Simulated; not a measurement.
Charge transition levels of Mo started on an Al site in zincblende AlN

Supercell of 64 atoms (a = 8.755 Å, b = 8.755 Å, c = 8.755 Å, α = 90.00°, β = 90.00°, γ = 90.00°), the single k point (¼, ¼, ¼) without its symmetry partners, the program with PAW and plane waves, without spin–orbit coupling. Each charge state was relaxed with PBEsol; other functionals are single points on PBEsol atoms; where several starts ran, each row takes the lowest. The valence top and gap of the host come from its small cell on a dense mesh, with the band extrema sought between the mesh points, lined up by the mean potential. Energies hold the monopole and alignment terms (assumed dielectric constant 8.5) and put the Fermi level at the host's valence top.

PBEsol (host gap 3.19 eV):

| charge | energy less that of q = +3 (eV) | moment (μB) | nearest atoms to the placed atom or the middle of the vacant sites (Å) |
| --- | --- | --- | --- |
| +3 | 0.000 | 0 (no spin) | N 1.86, N 1.86, N 1.86, N 1.86 |
| +2 | 0.930 | 1.0 | N 1.91, N 1.91, N 1.91, N 1.92 |
| +1 | 2.468 | 2.0 | N 1.97, N 1.97, N 1.97, N 1.98 |
| 0 | 5.311 | 3.0 | N 1.98, N 1.98, N 1.98, N 2.18 |
| −1* | 9.063 | 0 (no spin) | N 1.86, N 2.05, N 2.05, N 2.25 |

**Question.** Where do the PBEsol transition levels lie? A level (q/q′) is [E(q′) − E(q)]/(q − q′).

**Answer.** Among the charges computed, from the valence top: (+3/+2) at 0.93 eV; (+2/+1) at 1.54 eV; (+1/0) at 2.84 eV; (0/−1) at 3.75 eV (with a starred state), above the gap.

**Question.** With a host gap of 4.55 eV, estimate where HSE06 puts the levels of the charges +3, +2, +1, 0, −1.

**Answer.** Among the charges computed, from the valence top: (+3/+2) at 1.34 eV; (+2/+1) at 1.96 eV; (+1/0) at 3.65 eV; (0/−1) at 5.21 eV, above the gap.

HSE06 (host gap 4.55 eV):

```
charge  energy less that of q = +3 (eV)  moment (μB)  nearest atoms to the placed atom or the middle of the vacant sites (Å)
    +3                            0.000  0 (no spin)                                          N 1.86, N 1.86, N 1.86, N 1.86
    +2                            1.336          1.0                                          N 1.91, N 1.91, N 1.91, N 1.92
    +1                            3.298          2.0                                          N 1.97, N 1.97, N 1.97, N 1.98
     0                            6.949          3.0                                          N 1.98, N 1.98, N 1.98, N 2.18
    −1                           12.158  0 (no spin)                                          N 1.86, N 2.05, N 2.05, N 2.25
```

**Question.** By HSE06 the formation energies against the elements at the valence top are -1.65 eV (q = +3), -0.32 eV (q = +2), 1.64 eV (q = +1), 5.29 eV (q = 0), 10.50 eV (q = −1). Which of these states is stable with the Fermi level 2.27 eV above the valence top?

**Answer.** E(q) + q·E_F gives 5.16 eV (q = +3), 4.22 eV (q = +2), 3.91 eV (q = +1), 5.29 eV (q = 0), 8.23 eV (q = −1), so q = +1.

* the charge sits partly or wholly in a band of the host, so this cell can't place a level with this state, and a match or miss with it says little.

A level within a few tenths of an eV of an edge may be shallow, or near the edge only because that functional's gap is too small. A cell of this size at one k point can't place a shallow carrier.

Semilocal functionals tend to spread a hole or an electron that a hybrid traps, and a hybrid on PBEsol atoms lacks the distortion that traps it.

The alignment term reaches 0.58 eV here, and the levels are uncertain by a good part of that.

By PBEsol the host's top filled band at this k point lies 0.08 eV below the valence top and its lowest empty band 0.85 eV above the conduction edge. A charge in those bands shifts the levels by as much, and the point-charge term doesn't apply to it.

A level outside the gap means that one of its two charge states isn't stable for a Fermi level in the gap, in this cell.

Molybdenum on the aluminium site behaves as a deep multiple donor. The neutral centre is formally Mo(III), d³, and successive ionisation takes it through d² and d¹ to d⁰. In a tetrahedral nitride field the e orbitals lie below the t₂ set, so the moments of 1.0 and 2.0 μB suggest parallel filling of e, and the 3.0 μB of the neutral state suggests that the third electron enters t₂. This probably explains why (+1/0) stands well apart from the two lower levels in both functionals: the added electron pays the crystal-field splitting as well as the Coulomb repulsion. The t₂ orbitals are σ-antibonding towards nitrogen and their single occupation is Jahn–Teller active, which fits the one Mo–N contact stretched to 2.18 Å while the other three hardly change.

Mo should therefore compensate holes in p-type material rather than supply free electrons at room temperature. The formation energies against the elements don't establish its solubility, which also depends on the growth conditions and on competing molybdenum nitrides.

Wall-clock times, where recorded: PBEsol single point (5 runs), 0.7 to 13 s each on 2 to 8 threads, plus one NVIDIA GB300 GPU for one of the runs; PBEsol relaxation (5 runs, 64 atoms), 4.8 to 80 s each on 7 to 8 threads, plus one NVIDIA GB200 GPU for one of the runs; HSE06 single point (10 runs), 11 s to 4 min each on 2 to 8 threads, plus one NVIDIA GB200 or GB300 GPU for 2 of the runs. They ran on 2 to 8 threads of Arm Neoverse V2 (where recorded), plus one NVIDIA GB200 or GB300 GPU for 4 of the runs. Launch command of the longest: `dft run in.yaml --threads 7 --pin off --max-ram 13300MiB --runs-dir r --events-out ev --progress --plain`. This isn't a like-for-like benchmark. Some machines were shared, and the program was a development build.
